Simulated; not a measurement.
All numbers below come from DFT PBE, scalar-relativistic, plane waves, PAW. Several structures of Lu3Pt2 were relaxed, and the powder pattern of one of them was computed from 10° to 70° in 2θ (λ = 1.5406 Å; lines under 1 % are left out).

Cu Kα1 powder pattern (kinematic, no thermal factors).
```csv
2θ (°),relative intensity
13.78,100
23.99,10
24.32,1
27.77,16
34.43,54
37.02,19
37.24,72
42.20,2
49.12,27
49.30,20
49.84,9
51.27,8
51.96,7
56.04,2
57.37,2
58.01,4
63.07,4
63.22,16
63.68,8
66.71,1
67.31,1
```

**Question.** Which structure gives it?
A.

```cif
data_structure
_symmetry_space_group_name_H-M 'P-3m1'
_symmetry_Int_Tables_number 164
_cell_length_a 4.7849
_cell_length_b 4.7849
_cell_length_c 5.9114
_cell_angle_alpha 90.000
_cell_angle_beta 90.000
_cell_angle_gamma 120.000
_cell_volume 117.21
loop_
_atom_site_label
_atom_site_type_symbol
_atom_site_symmetry_multiplicity
_atom_site_Wyckoff_symbol
_atom_site_fract_x
_atom_site_fract_y
_atom_site_fract_z
_atom_site_occupancy
Lu1 Lu 1 a 0.00000 0.00000 0.00000 1
Lu2 Lu 2 d 0.33333 0.66667 0.66402 1
Pt1 Pt 2 d 0.33333 0.66667 0.17582 1
```

B.

```cif
data_structure
_symmetry_space_group_name_H-M 'P-6m2'
_symmetry_Int_Tables_number 187
_cell_length_a 4.4672
_cell_length_b 4.4672
_cell_length_c 7.1983
_cell_angle_alpha 90.000
_cell_angle_beta 90.000
_cell_angle_gamma 120.000
_cell_volume 124.40
loop_
_atom_site_label
_atom_site_type_symbol
_atom_site_symmetry_multiplicity
_atom_site_Wyckoff_symbol
_atom_site_fract_x
_atom_site_fract_y
_atom_site_fract_z
_atom_site_occupancy
Lu1 Lu 2 i 0.66667 0.33333 0.21485 1
Lu2 Lu 1 b 0.00000 0.00000 0.50000 1
Pt1 Pt 1 a 0.00000 0.00000 0.00000 1
Pt2 Pt 1 d 0.33333 0.66667 0.50000 1
```

C.

```cif
data_structure
_symmetry_space_group_name_H-M 'P6/mmm'
_symmetry_Int_Tables_number 191
_cell_length_a 7.4129
_cell_length_b 7.4129
_cell_length_c 3.6566
_cell_angle_alpha 90.000
_cell_angle_beta 90.000
_cell_angle_gamma 120.000
_cell_volume 174.01
loop_
_atom_site_label
_atom_site_type_symbol
_atom_site_symmetry_multiplicity
_atom_site_Wyckoff_symbol
_atom_site_fract_x
_atom_site_fract_y
_atom_site_fract_z
_atom_site_occupancy
Lu1 Lu 3 f 0.50000 0.00000 0.00000 1
Pt1 Pt 2 d 0.33333 0.66667 0.50000 1
```

**Answer.** C. Its strongest line, at 2θ = 13.78°, has d = λ/(2 sin θ) = 6.420 Å and is the (1 0 0) reflection of the conventional P6/mmm cell with a = 7.413 Å, c = 3.657 Å. The others have their strongest lines at 37.3° (A); 34.0° (B).

The cells needn't be stable.
